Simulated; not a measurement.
Method: DFT PBE, scalar-relativistic, plane waves, PAW. Several structures of Sc2F3 were relaxed, and the powder pattern of one of them was computed from 10° to 70° in 2θ (λ = 1.5406 Å; lines under 1 % are left out).

Cu Kα1 powder pattern (kinematic, no thermal factors).
```json
{"2θ (°)": "15.03", "relative intensity": "49"}
{"2θ (°)": "21.99", "relative intensity": "100"}
{"2θ (°)": "26.75", "relative intensity": "2"}
{"2θ (°)": "30.33", "relative intensity": "1"}
{"2θ (°)": "37.78", "relative intensity": "40"}
{"2θ (°)": "38.59", "relative intensity": "16"}
{"2θ (°)": "41.63", "relative intensity": "12"}
{"2θ (°)": "44.85", "relative intensity": "12"}
{"2θ (°)": "49.85", "relative intensity": "35"}
{"2θ (°)": "51.74", "relative intensity": "1"}
{"2θ (°)": "55.11", "relative intensity": "13"}
{"2θ (°)": "60.62", "relative intensity": "9"}
{"2θ (°)": "61.73", "relative intensity": "6"}
{"2θ (°)": "63.10", "relative intensity": "3"}
{"2θ (°)": "67.69", "relative intensity": "6"}
{"2θ (°)": "69.29", "relative intensity": "12"}
{"2θ (°)": "69.82", "relative intensity": "7"}
```

Question: Which structure gives it?
1.

Space group C2/m (No. 12). a = 12.232 Å, b = 3.296 Å, c = 8.083 Å, α = 90.00°, β = 116.50°, γ = 90.00°
```csv
atom,site,symmetry,x,y,z
Sc,4i,m,0.1408,0.5000,0.3005
Sc,4i,m,0.9035,0.0000,0.0611
F,4i,m,0.1692,0.0000,0.5099
F,4i,m,0.9561,0.5000,0.2565
F,4i,m,0.2782,0.0000,0.8934
```

2.

Space group P-62m (No. 189). a = 4.663 Å, b = 4.663 Å, c = 5.889 Å, α = 90.00°, β = 90.00°, γ = 120.00°
```csv
atom,site,symmetry,x,y,z
Sc,2e,3.m,0.0000,0.0000,0.2333
F,3f,m2m,0.3247,0.3247,0.0000
```

3.

Space group P4_2/n:1 (No. 86). a = 3.811 Å, b = 3.811 Å, c = 10.565 Å, α = 90.00°, β = 90.00°, γ = 90.00°
```json
{"atom": "Sc", "site": "4e", "symmetry": "2..", "x": "0.5000", "y": "0.0000", "z": "0.1016"}
{"atom": "F", "site": "4d", "symmetry": "-1", "x": "0.7500", "y": "0.7500", "z": "0.7500"}
{"atom": "F", "site": "2a", "symmetry": "-4..", "x": "0.0000", "y": "0.0000", "z": "0.0000"}
```

4.

Space group R-3m:H (No. 166). a = 3.392 Å, b = 3.392 Å, c = 23.111 Å, α = 90.00°, β = 90.00°, γ = 120.00°
```csv
atom,site,symmetry,x,y,z
Sc,6c,3m,0.3333,0.6667,0.0542
F,3a,-3m,0.0000,0.0000,0.0000
F,6c,3m,0.0000,0.0000,0.2315
```

Answer: 2. Its strongest line, at 2θ = 21.99°, has d = λ/(2 sin θ) = 4.038 Å and is the (1 0 0) reflection of the conventional P-62m cell with a = 4.663 Å, c = 5.889 Å. The others have their strongest lines at 32.3° (1); 28.9° (3); 11.5° (4).

The cells needn't be stable.
